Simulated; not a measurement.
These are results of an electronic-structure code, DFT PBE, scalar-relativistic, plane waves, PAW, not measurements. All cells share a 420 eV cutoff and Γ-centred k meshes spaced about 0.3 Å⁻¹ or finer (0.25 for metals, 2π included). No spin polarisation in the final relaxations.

All energies are static (0 K, no zero-point motion). All come from trial cells, and lower structures may exist.

Question: These unrelaxed guesses for Lu₂SiO₅ are each relaxed within their symmetry. Order them by the energy at which they end, lowest first.
A.

```
Lu Si O
1.0
     7.30000   -2.67500    0.00000
     7.30000    2.67500    0.00000
     0.00000    0.00000    5.25000
Lu Si O
4 2 10
Direct
  0.38800 0.94800 0.00000
  0.94800 0.38800 0.50000
  0.05200 0.61200 0.00000
  0.61200 0.05200 0.50000
  0.82000 0.18000 0.00000
  0.18000 0.82000 0.50000
  0.97000 0.03000 0.24000
  0.76100 0.42100 0.00000
  0.57900 0.23900 0.00000
  0.03000 0.97000 0.74000
  0.42100 0.76100 0.50000
  0.23900 0.57900 0.50000
  0.25000 0.25000 0.75000
  0.25000 0.25000 0.25000
  0.75000 0.75000 0.25000
  0.75000 0.75000 0.75000
```

B.

```
Lu Si O
1.0
     1.94000   -5.10000    0.00000
     1.94000    5.10000    0.00000
     0.00000    0.00000   10.37000
Lu Si O
4 2 10
Direct
  0.13500 0.86500 0.56500
  0.13500 0.86500 0.93500
  0.86500 0.13500 0.06500
  0.86500 0.13500 0.43500
  0.81000 0.19000 0.75000
  0.19000 0.81000 0.25000
  0.95200 0.04800 0.61500
  0.95200 0.04800 0.88500
  0.68800 0.31200 0.93000
  0.68800 0.31200 0.57000
  0.04800 0.95200 0.11500
  0.04800 0.95200 0.38500
  0.31200 0.68800 0.43000
  0.31200 0.68800 0.07000
  0.23500 0.76500 0.75000
  0.76500 0.23500 0.25000
```

Answer: A (ends in Cmc2_1, 0 meV/atom), B (ends in Cmcm, 139 meV/atom).

Cells relaxed within their symmetry can be saddle points. The part of the Crystallography Open Database at hand lists Lu2SiO5 in space groups No. 14, 15; no cell shown has one of them. Some candidate types were left out of the draw beforehand, so a known form may be missing.

Timing: 4 of the runs behind this (PBE cell relaxation; inputs of 16 atoms) needed 1.8 to 9.5 min of wall time each, on one thread of Intel Xeon Platinum 8375C (Ice Lake). Launch command: `dft run input.yaml --threads 1 --pin off --max-ram 2560MiB --backend cpu --events-out ev --progress --plain --runs-dir out`. The hosts were shared with other jobs. The program was a development build.
